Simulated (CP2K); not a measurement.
Set up this calculation in CP2K 2026.2, as the native input.

```
Task                                : atomic charges
Functional                          : PBE
Potentials or basis                 : POTENTIAL_UZH Cu GTH-PBE-q11, O GTH-PBE-q6; TZVP-MOLOPT-PBE-GTH basis
Density cutoff                      : 9524 eV
k mesh                              : 10 × 10 × 6
Occupations                         : fermi-dirac, width 0.05 eV
Spin                                : no spin polarisation
SCF solver                          : diagonalisation with k points
Quickstep method                    : GPW
EPS_DEFAULT                         : 1.0E-9
EPS_SCF                             : 1.0E-6
MAX_SCF                             : 100
SCF_GUESS                           : ATOMIC
k points reduced by the point group : yes
Mesh centred on Gamma               : yes
CHOLESKY                            : OFF
EPS_EIGVAL                          : 1.0E-7
MIXING METHOD                       : BROYDEN_MIXING
MIXING ALPHA                        : 0.4
NBUFFER                             : 8
NGRIDS                              : 5
Basis sets                          : Cu TZVP-MOLOPT-PBE-GTH-q11, O TZVP-MOLOPT-PBE-GTH-q6
Potentials                          : Cu GTH-PBE-q11 of POTENTIAL_UZH, O GTH-PBE-q6 of POTENTIAL_UZH
ADDED_MOS                           : [20]
Hirshfeld SHAPE_FUNCTION            : GAUSSIAN
VORONOI_RADII                       : COVALENT
MPI ranks                           : 2
REL_CUTOFF (Ry)                     : 60 Ry
MIXING BETA (1/bohr)                : 1.5 1/bohr
CUTOFF of the grids                 : 700 Ry
```

CuO:

```
CELL_PARAMETERS angstrom
3.17953 0.00000 0.00000
-1.58977 2.75356 0.00000
0.00000 0.00000 4.43149
ATOMIC_POSITIONS crystal
Cu 0.00000 0.00000 0.00000
Cu 0.00000 0.00000 0.50000
O 0.33333 0.66667 0.25000
O 0.66667 0.33333 0.75000
```

Measurements of this composition are mostly on another form, of space group No. 15.

These files were run (other wordings do the same):

cuo_charges.inp

```
&GLOBAL
  PROJECT cuo_charges
  RUN_TYPE ENERGY_FORCE
  PRINT_LEVEL LOW
&END GLOBAL
&FORCE_EVAL
  METHOD QS
  STRESS_TENSOR ANALYTICAL
  &DFT
    BASIS_SET_FILE_NAME BASIS_MOLOPT_UZH
    POTENTIAL_FILE_NAME POTENTIAL_UZH
    &MGRID
      CUTOFF 700
      REL_CUTOFF 60
      NGRIDS 5
    &END MGRID
    &QS
      METHOD GPW
      EPS_DEFAULT 1.0E-9
    &END QS
    &KPOINTS
      SCHEME MONKHORST-PACK 10 10 6
      GAMMA_CENTERED T
      SYMMETRY T
      SYMMETRY_BACKEND SPGLIB
    &END KPOINTS
    &SCF
      SCF_GUESS ATOMIC
      EPS_SCF 1.0E-6
      MAX_SCF 100
      ADDED_MOS 20
      CHOLESKY OFF
      EPS_EIGVAL 1.0E-7
      &DIAGONALIZATION ON
        ALGORITHM STANDARD
      &END DIAGONALIZATION
      &MIXING ON
        METHOD BROYDEN_MIXING
        ALPHA 0.4
        BETA 1.5
        NBUFFER 8
      &END MIXING
      &SMEAR ON
        METHOD FERMI_DIRAC
        ELECTRONIC_TEMPERATURE [K] 580.226
      &END SMEAR
    &END SCF
    &XC
      &XC_FUNCTIONAL
        &GGA_X_PBE
        &END GGA_X_PBE
        &GGA_C_PBE
        &END GGA_C_PBE
      &END XC_FUNCTIONAL
    &END XC
    &PRINT
      &KPOINTS ON
      &END KPOINTS
      &MULLIKEN ON
      &END MULLIKEN
      &MO ON
        ENERGIES T
        OCCUPATION_NUMBERS T
        &EACH
          QS_SCF 0
        &END EACH
        ADD_LAST NUMERIC
      &END MO
      &LOWDIN ON
      &END LOWDIN
      &HIRSHFELD ON
        SHAPE_FUNCTION GAUSSIAN
      &END HIRSHFELD
      &VORONOI ON
        VORONOI_RADII COVALENT
      &END VORONOI
    &END PRINT
  &END DFT
  &SUBSYS
    &CELL
      ABC 3.1795331000 3.1795331028 4.4314907300
      ALPHA_BETA_GAMMA 90.0000000000 90.0000000000 119.9999999709
      PERIODIC XYZ
    &END CELL
    &COORD
      SCALED
      Cu  0.0000000000 0.0000000000 0.0000000000
      Cu  0.0000000000 0.0000000000 0.5000000000
      O   0.3333333333 0.6666666667 0.2500000000
      O   0.6666666667 0.3333333333 0.7500000000
    &END COORD
    &KIND Cu
      BASIS_SET TZVP-MOLOPT-PBE-GTH-q11
      POTENTIAL GTH-PBE-q11
    &END KIND
    &KIND O
      BASIS_SET TZVP-MOLOPT-PBE-GTH-q6
      POTENTIAL GTH-PBE-q6
    &END KIND
    &PRINT
      &ATOMIC_COORDINATES ON
      &END ATOMIC_COORDINATES
      &CELL ON
      &END CELL
    &END PRINT
  &END SUBSYS
  &PRINT
    &FORCES ON
    &END FORCES
    &STRESS_TENSOR ON
    &END STRESS_TENSOR
  &END PRINT
&END FORCE_EVAL
```

Potentials or basis: POTENTIAL_UZH Cu GTH-PBE-q11, O GTH-PBE-q6; TZVP-MOLOPT-PBE-GTH basis.

The run is started by

```console
$ OMP_NUM_THREADS=1 mpirun -n 2 cp2k.psmp -i cuo_charges.inp -o cuo_charges.out
```

Results of the run:

```json
{
 "Pressure": "9.1 GPa",
 "Band gap on the k mesh": "none (metal or under the smearing width)",
 "Mulliken charges": "Cu +0.96; O -0.96 e",
 "Hirshfeld charges": "Cu -0.47; O +0.47 e",
 "Voronoi charges": "Cu -0.54, -0.53; O +0.53, +0.54 e"
}
```

Caveat: Hirshfeld charges from Gaussian shapes aren't those from atomic densities; Mulliken charges move with the basis; the basis of atomic orbitals isn't converged, which shifts pressures, moduli and gaps; the run has no spin polarisation; semilocal functionals often make such compounds metallic where correlation or magnetic order opens a gap, which also shifts bond lengths.

Run time: 2.5 min on 2 MPI ranks on Arm Neoverse N1 (shared host).
